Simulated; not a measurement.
Method: DFT PBE, scalar-relativistic, plane waves, PAW. Settings: cutoff 420 eV, Γ-centred meshes spaced at most about 0.3 Å⁻¹, and about 0.25 Å⁻¹ or finer for metals (2π included), Gaussian smearing. No spin polarisation.

Temperature and zero-point effects are left out.

Question: Order these relaxed structures of SiSn5 by energy, lowest first, with the energy over the lowest of them.
A.

```
Si Sn
1.0
     2.89918    1.67384    5.33080
    -2.89918    1.67384    5.33080
     0.00000   -3.34768    5.33080
Si Sn
1 5
Direct
  0.50000 0.50000 0.50000
  0.16315 0.16315 0.16315
  0.65394 0.34606 0.00000
  0.00000 0.65394 0.34606
  0.83685 0.83685 0.83685
  0.34606 0.00000 0.65394
```

B.

```
Si Sn
1.0
     5.49940    0.00000    0.00000
    -2.74970    4.76262    0.00000
     0.00000    0.00000    6.05291
Si Sn
1 5
Direct
  0.00000 0.00000 0.00000
  0.33333 0.66667 0.00000
  0.33333 0.66667 0.50000
  0.00000 0.00000 0.50000
  0.66667 0.33333 0.00000
  0.66667 0.33333 0.50000
```

Answer: B (0 meV/atom), A (66 meV/atom). Forms: B P6/mmm; A R32. Counting Sn atoms around Si (those within 1.25 times the shortest such distance or 1.15 times the sum of covalent radii; the shortest distance is added where it is long for a bond): B has Si 8 from 3.0 Å; A has Si 12 from 3.3 Å. Both come from invented guesses. The lowest form computed isn't among them: it has Si and Sn ordered on diamond sites, space group P-3m1 (No. 164), 33.9 Å³/atom and lies 57 meV/atom below the best shown. Even the lowest of the cells shown lies +0.18 eV/atom against the elements.

Cells relaxed within their symmetry can be saddle points. Some types were kept out of the candidates beforehand, so the set may lack a known form.
